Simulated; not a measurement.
All numbers below come from DFT PBE, scalar-relativistic, plane waves, PAW. Cutoff 420 eV, Γ-centred meshes of about 0.25 Å⁻¹ or finer for metals and 0.3 Å⁻¹ for insulators (2π included), Gaussian smearing. These runs have no spin polarisation.

Temperature and zero-point effects are left out.

Compare these two cells of ScTi3N3, each relaxed at this level.

A.

```cif
data_structure
_symmetry_space_group_name_H-M 'Pm-3m'
_symmetry_Int_Tables_number 221
_cell_length_a 4.3038
_cell_length_b 4.3038
_cell_length_c 4.3038
_cell_angle_alpha 90.000
_cell_angle_beta 90.000
_cell_angle_gamma 90.000
_cell_volume 79.72
loop_
_atom_site_label
_atom_site_type_symbol
_atom_site_symmetry_multiplicity
_atom_site_Wyckoff_symbol
_atom_site_fract_x
_atom_site_fract_y
_atom_site_fract_z
_atom_site_occupancy
Sc1 Sc 1 a 0.00000 0.00000 0.00000 1
Ti1 Ti 3 c 0.50000 0.00000 0.50000 1
N1 N 3 d 0.50000 0.00000 0.00000 1
```

B.

```cif
data_structure
_symmetry_space_group_name_H-M 'P4/mmm'
_symmetry_Int_Tables_number 123
_cell_length_a 4.3519
_cell_length_b 4.3519
_cell_length_c 4.1898
_cell_angle_alpha 90.000
_cell_angle_beta 90.000
_cell_angle_gamma 90.000
_cell_volume 79.35
loop_
_atom_site_label
_atom_site_type_symbol
_atom_site_symmetry_multiplicity
_atom_site_Wyckoff_symbol
_atom_site_fract_x
_atom_site_fract_y
_atom_site_fract_z
_atom_site_occupancy
Sc1 Sc 1 a 0.00000 0.00000 0.00000 1
Ti1 Ti 1 c 0.50000 0.50000 0.00000 1
Ti2 Ti 2 e 0.00000 0.50000 0.50000 1
N1 N 2 f 0.00000 0.50000 0.00000 1
N2 N 1 d 0.50000 0.50000 0.50000 1
```

Task: Which arrangement of the elements on these sites is preferred, and by what margin?

Result: A is lower, by 29 meV/atom. The two share one framework of sites and differ in which element sits where. A has space group Pm-3m (No. 221), 11.4 Å³/atom and no gap on its mesh; B has space group P4/mmm (No. 123), 11.3 Å³/atom and no gap. Counting N atoms around Sc and Ti (those within 1.25 times the shortest such distance or 1.15 times the sum of covalent radii, 1.27 where that leaves under three; a slash parts the counts of unlike sites), A has Sc 6, Ti 4 and B has Sc 4, Ti 4/6. Both come from trial cells of a structure search, whose lowest cell (P4/mmm, 11.4 Å³/atom) lies 31 meV/atom below the lower of the two.

The k mesh leaves some 4 meV/atom of noise in the energy of each metallic cell. Trial moments fell under 0.15 μB along the way in P4/mmm; another start might hold them. With atoms moved at random, A came back. B had no clear such test and can be a saddle point.

Cost: 4 of the runs behind this (PBE cell relaxation; inputs of 7 atoms) needed 24 s to 2.3 min of wall time each, on one thread of Arm Neoverse V1. Launch command: `dft run input.yaml --threads 1 --pin off --max-ram 2560MiB --backend cpu --events-out ev --progress --plain --runs-dir out`. The hosts were shared with other jobs. The program was a development build.
